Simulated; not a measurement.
Theory: DFT PBE, scalar-relativistic, plane waves, PAW. Cutoff 420 eV, Γ-centred meshes of about 0.25 Å⁻¹ or finer for metals and 0.3 Å⁻¹ for insulators (2π included), Gaussian smearing. No spin polarisation.

All energies are static (0 K, no zero-point motion).

Two forms of Zr4Sb were relaxed alike.

A.

Space group R-3m:H (No. 166). a = 3.340 Å, b = 3.340 Å, c = 36.629 Å, α = 90.00°, β = 90.00°, γ = 120.00°
```
atom  site  symmetry       x       y       z
  Zr    6c        3m  0.6667  0.3333  0.7308
  Zr    6c        3m  0.0000  0.0000  0.7982
  Sb    3a       -3m  0.0000  0.0000  0.0000
```

B.

Space group I4/mmm (No. 139). a = 7.013 Å, b = 7.013 Å, c = 4.823 Å, α = 90.00°, β = 90.00°, γ = 90.00°
```
atom  site  symmetry       x       y       z
  Zr    8j      m2m. 0.7991  0.5000  0.0000
  Sb    2a     4/mmm  0.0000  0.0000  0.0000
```

Question: Which form is favoured at zero pressure, and by what margin per atom?

Answer: A is lower, by 209 meV/atom. A has Zr and Sb ordered on fcc sites, space group R-3m (No. 166), 23.6 Å³/atom and no gap on its mesh; B has space group I4/mmm (No. 139), 23.7 Å³/atom and no gap. Counting Zr atoms around Sb (those within 1.25 times the shortest such distance or 1.15 times the sum of covalent radii; a plus sign parts nearer from farther groups), A has Sb 6 and B has Sb 8+8. In A, around Zr on its first site lie 3 Sb at 3.04 Å, 3 Zr at 3.13 Å and 6 Zr at 3.34 Å; around Zr on its second site lie 12 Zr at 3.13–3.34 Å; Sb is surrounded by 6 Zr at 3.04 Å and 6 Sb at 3.34 Å. In B, around Zr lie 7 Zr at 2.82–3.13 Å, 2 Sb at 3.20 Å and 2 Sb at 3.78 Å; Sb has 8 Zr at 3.20 Å and 8 Zr at 3.78 Å. Both come from trial cells of a structure search, whose lowest cell (P4/nbm, 24.4 Å³/atom) lies 119 meV/atom below the lower of the two.

These runs have no spin–orbit coupling, which can matter for Sb. Trial moments fell under 0.15 μB along the way in R-3m and I4/mmm; another start might hold them. Cells relaxed within their symmetry can be saddle points. Some types were kept out of the candidates beforehand, so the set may lack a known form.

Wall-clock times, where recorded: PBE single point (2 runs, 5 atoms), 6.8 to 15 s each; PBE cell relaxation (3 runs, 5 to 10 atoms), 43 s to 2 min each. They ran on one thread of AMD EPYC 9R45 (Zen 5). Launch command: `dft run input.yaml --threads 1 --pin off --max-ram 2560MiB --backend cpu --events-out ev --progress --plain --runs-dir out`. The times give a sense of scale, and aren't a controlled comparison. The hosts were shared, so the times are rough. The program was a development build.
